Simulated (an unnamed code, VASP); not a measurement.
# MgSe: VASP beside the unnamed code

POSCAR

```
MgSe
1.0
    0.0000000000      2.7362694451      2.7362694451
    2.6607484085      0.0000000000      2.7362694451
    2.6607484085      2.7362694451      0.0000000000
Mg Se
1 1
Direct
    0.0000000000      0.0000000000      0.0000000000
    0.5000000000      0.5000000000      0.5000000000
```

File INCAR.step1:

```
SYSTEM = MgSe
ALGO     = Normal         ! electronic algorithm
EDIFF    = 1E-4           ! SCF threshold, eV
ENCUT    = 520            ! plane-wave cutoff, eV
GGA      = PE             ! functional
ISMEAR   = 0              ! smearing method
LASPH    = .TRUE.         ! aspherical terms in the spheres
LCHARG   = .FALSE.        ! write CHGCAR
LREAL    = .FALSE.        ! projectors in reciprocal space
LWAVE    = .TRUE.         ! write WAVECAR
NBANDS   = 11             ! bands
NELM     = 60             ! most SCF steps
PREC     = Accurate       ! precision mode
SIGMA    = 0.01           ! smearing width, eV
```

The input INCAR.step2:

```
SYSTEM = MgSe
ALGO     = Normal         ! electronic algorithm
EDIFF    = 1E-6           ! SCF threshold, eV
ENCUT    = 520            ! plane-wave cutoff, eV
ISIF     = 2              ! what is computed and relaxed
ISMEAR   = 0              ! smearing method
ISTART   = 1            
LASPH    = .TRUE.         ! aspherical terms in the spheres
LCHARG   = .FALSE.        ! write CHGCAR
LMIXTAU  = .TRUE.       
LREAL    = .FALSE.        ! projectors in reciprocal space
LWAVE    = .FALSE.        ! write WAVECAR
METAGGA  = R2SCAN         ! meta-GGA
NBANDS   = 11             ! bands
NELM     = 60             ! most SCF steps
PREC     = Accurate       ! precision mode
SIGMA    = 0.01           ! smearing width, eV
```

The input KPOINTS:

```
k-points
0
G
  8 8 8
  0 0 0
```

Input for the unnamed code:

```yaml
crystal:
  lattice:
    - [0.0, 2.7362694451, 2.7362694451]
    - [2.6607484085, 0.0, 2.7362694451]
    - [2.6607484085, 2.7362694451, 0.0]
  atoms:
    - { symbol: Mg, position: [0.0, 0.0, 0.0] }
    - { symbol: Se, position: [0.5, 0.5, 0.5] }
kpoints:
  mp_grid: { grid: [8, 8, 8] }
  band_path:
    path:
      - [0.0, 0.0, 0.0]
      - [0.5, 0.0, 0.5]
      - [0.625, 0.25, 0.625]
      - [0.375, 0.375, 0.75]
      - [0.5, 0.5, 0.5]
      - [0.5, 0.25, 0.75]
    npoints: 1
hamiltonian:
  xc: r2scan
scf:
  occupations: { method: fixed }
  n_extra_bands: 4
output:
  forces: true
  stress: true
  eigenvalues: true
```

Change from the starting cell: uniaxial_x strain -2.8%.

Alike in both runs: task single point; functional r2SCAN; k mesh 8 × 8 × 8; no spin polarisation.

|  | VASP | unnamed code |
| --- | --- | --- |
| version | VASP 6.6.1 | unnamed code |
| potentials or method | VASP PAW PBE potentials, release 64 (Mg, Se) | plane waves, PAW |
| plane-wave cutoff (eV) | 520 | 500 |
| occupations | gaussian, width 0.01 eV | fixed |
| valence electrons in the cell | 8 | 26 |

```tsv
	VASP	unnamed code	unnamed code less VASP
gap on the k mesh at the Fermi level (eV)	2.36	2.39	+0.038
pressure (GPa)	1.8	2.1	+0.30
largest component of the traceless stress (GPa)	1.96	1.98	+0.025
```

The two sets of potentials don't hold the same shells in valence.

Caveats: the PAW data sets were made with another functional, which shifts forces and pressure a little (VASP). A k mesh can miss the band edges.

Run times:

- unnamed code: 3.4 s of wall time on 4 threads (processor not recorded), started by `dft run input.yaml --threads 4 --pin off --max-ram 3686MiB --backend cpu --events-out ev --progress --plain --runs-dir out`.

Each time is that of a single run on a host shared with other jobs, which can slow it. A run may also have computed things that aren't shown. The unnamed code was a development build.
